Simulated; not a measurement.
ZnBr2, 3R-MoS2 type (r2SCAN+rVV10 geometry), in the program:

```cif
data_structure
_symmetry_space_group_name_H-M 'P 1'
_symmetry_Int_Tables_number 1
_cell_length_a 6.8744
_cell_length_b 6.8744
_cell_length_c 6.8744
_cell_angle_alpha 30.602
_cell_angle_beta 30.602
_cell_angle_gamma 30.602
_cell_volume 74.64
loop_
_atom_site_label
_atom_site_type_symbol
_atom_site_fract_x
_atom_site_fract_y
_atom_site_fract_z
_atom_site_occupancy
Zn1 Zn 0.00000 0.00000 0.00000 1
Br1 Br 0.41644 0.41644 0.41644 1
Br2 Br 0.25023 0.25023 0.25023 1
```

G0W0@PBE with 280 empty bands, a screening cutoff of 140 eV and a 4×4×4 mesh (PAW, contour deformation) gives 3.788 eV over the mesh points, from a PBE gap of 2.297 eV; it sums over 293 bands with 289 plane waves in the screening and a wave cutoff of 420 eV. G0W0 values are finite-basis, finite-mesh values. The cell comes from a prototype generator: it can be a known phase or a hypothetical one. Spin polarisation is off.

(1) Estimate the gap with potentials of the kind norm-conserving.

(2) Estimate the gap with starting point LDA.

(3) Estimate the gap with empty bands 515, screening cutoff 210 eV.

Results:

(1) 3.752 eV (-0.036 eV), from a Kohn-Sham gap of 2.299 eV.

(2) 3.649 eV (-0.139 eV), from a Kohn-Sham gap of 2.016 eV.

(3) 3.815 eV (+0.027 eV), from a Kohn-Sham gap of 2.297 eV.

The runs are scalar-relativistic, without spin-orbit coupling.

With a shallow d shell on the cation, G0W0 converges slowly in bands and cutoff, so these values are in doubt.

Timing: 4 timed runs behind this (inputs of 3 atoms) needed 4.3 to 20 min of wall time each, on 2 threads of Arm Neoverse V1. Launch command: `dft run input.yaml --threads 2 --pin off --max-ram 3686MiB --backend cpu --events-out ev --progress --plain --runs-dir out`. The hosts were shared, so the times are rough. The program was a development build.
